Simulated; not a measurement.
ThSO, a known structure type with other elements, at an estimated volume

```yaml
crystal:
  lattice:
    - [3.91922, 0.00000, 0.00000]
    - [0.00000, 3.91922, 0.00000]
    - [0.00000, 0.00000, 6.84791]
  atoms:
    - { symbol: Th, position: [0.25000, 0.25000, 0.18955] }
    - { symbol: Th, position: [0.75000, 0.75000, 0.81045] }
    - { symbol: S, position: [0.25000, 0.25000, 0.63670] }
    - { symbol: S, position: [0.75000, 0.75000, 0.36330] }
    - { symbol: O, position: [0.75000, 0.25000, 0.00000] }
    - { symbol: O, position: [0.25000, 0.75000, 0.00000] }
```

Level: r2SCAN, no spin polarisation; 500 eV; 7×7×4 Γ-centred mesh; fermi-dirac occupations (width 0.1 eV); the program, fixed geometry.

- Electronic structure: The gap is 1.52 eV, direct at the points sampled. A semilocal functional usually gives too small a gap.
- Stress: The pressure is 5.5 GPa (compression positive), so with the atoms held at these fractions the cell would first expand; the forces are large, so a full relaxation may end otherwise. The principal stresses 3.9, 6.4, 6.4 GPa differ, so its shape would change too.
- Forces: The largest is on Th1 (and as large on other atoms): 1.98 eV/Å, components (0.00, 0.00, 1.98). It makes 124° with the line to a nearest neighbour, O5 at 2.35 Å.
- Band edges: Within 0.7 eV of the edges, the states project mainly on S p (76 %) below the gap and on Th f (45 %) and Th d (44 %) above it.
- Charges: Bader charges in e: Th +2.60, S -1.24, O -1.36. In the mean Th gives up most and O takes most.
- Formation energy: -3.33 eV an atom against the elements' usual phases (free molecules for gases, crystals otherwise, with no correction for O₂ or N₂), so it is bound against them; other compounds may still compete. Relaxing would lower it.
- Contacts: Th–O at 2.35 Å: least valence density 0.53 e/Å³ and ELF 0.26 there. O–O at 2.77 Å: least valence density 0.15 e/Å³ and ELF 0.06 there, a closed-shell (ionic or weak) contact. S–Th at 3.02 Å: least valence density 0.26 e/Å³ and ELF 0.25 there. Both are smooth PAW fields, read partly inside the augmentation spheres.

Origin: a known structure type with other elements, at an estimated volume, so it need not be a known compound. Caveats: no spin-orbit coupling, which can shift this gap by tenths of an eV; atoms or cell far from equilibrium.

The run behind this (6 atoms in its input) took 70 s of wall time on one thread (processor not recorded). The program was a development build.
